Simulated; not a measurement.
**zincblende-structured TiO**

Level of theory: DFT, PBE+U (U_eff = 3 eV on Ti 3d), scalar-relativistic, collinear spin; plane waves to 420 eV with PAW datasets, 10×10×10 k-mesh, Gaussian smearing of 0.05 eV; PAW files: the program's generated set soft_2.

Space group F-43m (No. 216). a = 4.807 Å, b = 4.807 Å, c = 4.807 Å, α = 90.00°, β = 90.00°, γ = 90.00°
```
atom  site  symmetry       x       y       z
  Ti    4a      -43m  0.0000  0.0000  0.0000
   O    4d      -43m  0.2500  0.2500  0.7500
```

This is a trial structure; measured cells of the compound in the Crystallography Open Database are in space groups C2/m, P-6m2.

Magnetic state: ferromagnetic, site spin moments Ti 1.10 μB.

The cell above was scaled in volume, with the cubic shape held. Energies are counted from the cell above.

The cell is relaxed to zero pressure at this level.

The electronic state has lower symmetry than the lattice and leaves a non-hydrostatic stress of up to 0.6 GPa in this cell.

```csv
V (Å³/atom),ΔE (meV/atom),P (GPa),largest moment (μB)
13.12,18.8,8.3,1.07
13.33,9.7,5.8,1.08
13.61,2.4,2.7,1.09
13.89,0.0,0.0,1.10
14.16,?,?,?
14.44,8.4,-4.7,1.12
14.86,24.4,-7.6,1.14
15.27,47.3,-10.0,1.16
```

Q: Fill in the withheld row.

A: ΔE (meV/atom): 2.2, P (GPa): -2.5, largest moment (μB): 1.11.

Q: What do the points give for the equilibrium volume, the bulk modulus and its pressure derivative (third-order Birch–Murnaghan)?

A: V0 = 13.89 Å³/atom, B0 = 130 GPa, B0′ = 4.4.

B0·V0 = 129.6 GPa × 13.89 Å³ = 11.23 eV/atom sets the scale: near the minimum ΔE ≈ ½ B0 V0 x², with x = V/V0 − 1, and a pressure of 1.3 GPa squeezes the volume by about 1 %. At the ends of the curve: x = −5.5 % predicts 17.0 meV/atom and the run gives 18.8; x = +10.0 % predicts 56.2 meV/atom and the run gives 47.3. The lopsidedness is anharmonic: atoms resist being pushed together more than being pulled apart.

Open d and f shells can converge to several self-consistent states; this is the one that the run reached. The order of the orbitals lowers the symmetry, along an axis that is one of several equivalent ones. Site moments are of spin, integrated over atomic spheres. The moments were started parallel, and the real magnetic order may be another. The run is a metal.

Timing: 8 of the runs behind this (inputs of 2 atoms) took 8.3 to 27 s of wall time each (median 9.5 s), on 2 threads of Arm Neoverse V1. Launch command: `dft run input.yaml --threads 2 --pin off --max-ram 2662MiB --backend cpu --events-out ev --progress --plain --runs-dir out`. The hosts were shared, and the program was a development build.
